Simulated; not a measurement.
**k/tetragonal_perovskite: the band gap up the ladder of functionals**

An exercise on one series of results from a longer session: the logs are not shown, and one member is left open.

The runs shown are made with an electronic-structure code. PAW datasets, plane waves. No spin polarisation and no zero-point or thermal motion; the cell was built from a prototype and may be hypothetical.

## The system as given

The cell was relaxed beforehand with r2SCAN.

It is orthorhombic, Pmm2 (No. 25); conventional cell a = 4.114 Å, b = 8.133 Å, c = 4.181 Å, 13.99 Å³ an atom. Around Ba lie 12 O at 2.82–3.01 Å; around Ti lie 5 O at 1.81–2.06 Å; around O lie 2 Ti at 2.06 Å and 4 Ba at 2.82–2.91 Å; around O lie 1 Ti at 1.95 Å and 1 Zr at 2.13 Å and 2 Ba at 2.86 Å; around O lie 1 Ti at 1.81 Å.

As a file:

```
CELL_PARAMETERS angstrom
4.11420 0.00000 0.00000
0.00000 8.13338 0.00000
0.00000 0.00000 4.18105
ATOMIC_POSITIONS crystal
Ba 0.50000 0.24088 0.41663
Ti 0.00000 0.00000 0.89136
O 0.50000 0.00000 0.93133
O 0.00000 0.23834 0.94027
O 0.00000 0.00000 0.45795
Ba 0.50000 0.75912 0.41663
Zr 0.00000 0.50000 0.92571
O 0.50000 0.50000 0.93005
O 0.00000 0.76166 0.94027
O 0.00000 0.50000 0.42979
```

Set-up of the first run:

input.yaml reads:

```yaml
crystal:
  lattice:
    - [4.1141983008, 0.0, 0.0]
    - [0.0, 8.1333767076, 0.0]
    - [0.0, 0.0, 4.1810509364]
  atoms:
    - { symbol: Ba, position: [0.5, 0.2408807339, 0.4166325699] }
    - { symbol: Ti, position: [0.0, 0.0, 0.8913646094] }
    - { symbol: O, position: [0.5, 0.0, 0.9313340788] }
    - { symbol: O, position: [0.0, 0.2383415742, 0.940271503] }
    - { symbol: O, position: [0.0, 0.0, 0.4579464398] }
    - { symbol: Ba, position: [0.5, 0.7591192661, 0.4166325699] }
    - { symbol: Zr, position: [0.0, 0.5, 0.9257119281] }
    - { symbol: O, position: [0.5, 0.5, 0.9300465057] }
    - { symbol: O, position: [0.0, 0.7616584258, 0.940271503] }
    - { symbol: O, position: [0.0, 0.5, 0.4297943124] }
kpoints:
  mp_grid: { grid: [6, 4, 6] }
  band_path:
    path:
      - [[0.0, 0.0, 0.0], [0.5, 0.0, 0.0], [0.5, 0.5, 0.0], [0.0, 0.5, 0.0], [0.0, 0.0, 0.0], [0.0, 0.0, 0.5], [0.5, 0.0, 0.5], [0.5, 0.5, 0.5], [0.0, 0.5, 0.5], [0.0, 0.0, 0.5]]
      - [[0.5, 0.0, 0.0], [0.5, 0.0, 0.5]]
      - [[0.0, 0.5, 0.0], [0.0, 0.5, 0.5]]
      - [[0.5, 0.5, 0.0], [0.5, 0.5, 0.5]]
    npoints: 10
hamiltonian:
  xc: pbe
scf:
  occupations: { method: fermi_dirac, width: 0.02 }
  n_extra_bands: 6
output:
  forces: true
  stress: true
  eigenvalues: true
```

Run with:

```
$ dft run input.yaml --threads 2 --pin off --max-ram 29491MiB --backend cpu --events-out ev --progress --plain --runs-dir out
```

Steps of the session up to this table: PBE band path; Single point with r2SCAN; HSE06 at the same geometry; PBE+SOC at the same geometry; PBE0 at the same geometry.

One table of the session follows, with a row left open; its other results are not shown here.

```
  level  gap (eV)
    PBE      2.42
 r2SCAN      2.83
  HSE06         ?
PBE+SOC      2.42
   PBE0      4.66
```

Estimate the missing values for HSE06.

**Answer.** gap (eV): 3.91. In the column «gap (eV)» it lies between r2SCAN (2.83) and PBE0 (4.66).

Meshes: PBE 6×4×6, r2SCAN 6×4×6, HSE06 4×2×4, PBE+SOC 6×4×6, PBE0 4×2×4

What this shows: The gap runs from 2.42 eV (PBE+SOC) to 4.66 eV (PBE0). PBE reaches 62 % of the HSE06 value, and r2SCAN 72 %. PBE0 lies 0.75 eV above HSE06, which differs from it by screening the long-range exchange.

Caveats from the session: Warnings in the runs' records: stress scf threshold loose, stress exchange threshold loose.

Time and hardware: 5 timed runs behind this (inputs of 10 atoms) needed 25 to 66 s of wall time each (median 37 s), on 2 threads of AMD EPYC 7R13 (Zen 3), plus one NVIDIA H100 GPU for 3 of the runs. Among them: PBE band structure, 29 s on 2 threads; r2SCAN single point, 37 s on 2 threads; HSE06 single point, 63 s on one NVIDIA H100 GPU, with 2 threads; PBE0 single point, 66 s on one NVIDIA H100 GPU, with 2 threads. Each time covers all that its run computed. The hosts were shared, so the times are rough. The program was a development build.
